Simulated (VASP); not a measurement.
A run of VASP 6.6.1:

INCAR

```
PREC = Accurate
ENCUT = 520
EDIFF = 1E-7
ISMEAR = 0
SIGMA = 0.05
LREAL = False
LASPH = True
NELM = 100
ALGO = Normal
ISIF = 2
LWAVE = False
LCHARG = False
ISPIN = 2
MAGMOM = 0.3 0 0
LORBIT = 11
LMAXMIX = 4
LDAU = True
LDAUTYPE = 2
LDAUL = 2 -1
LDAUU = 6 0
LDAUJ = 0 0
LDAUPRINT = 1
GGA = PS
NBANDS = 22
```

The input KPOINTS:

```
regular mesh
0
Gamma
  5 5 5
```

POSCAR

```
Te2Pt
1.0
    2.0533070300      1.1854773700      6.2079204800
   -2.0533070300      1.1854773700      6.2079204800
    0.0000000000     -2.3709547300      6.2079204800
Pt Te
1 2
Direct
    0.0000000000      0.0000000000      0.0000000000
    0.2520000000      0.2520000000      0.2520000000
    0.7480000000      0.7480000000      0.7480000000
```

Potentials or basis: VASP PAW PBE potentials, release 64 (Pt, Te).

Run with:

```console
$ cat potpaw_PBE.64/Pt/POTCAR potpaw_PBE.64/Te/POTCAR > POTCAR
$ mpirun -np 1 vasp_std > vasp.out
```

Hardware: 1 thread of Intel(R) Xeon(R) Platinum 8488C (Sapphire Rapids), on a shared host.

How long does it take, and how much memory?

Wall time 3.3 min on 1 thread of Intel(R) Xeon(R) Platinum 8488C (Sapphire Rapids), on a shared host, peak memory 0.44 GiB. Counts: scf iterations 15, k points 19.
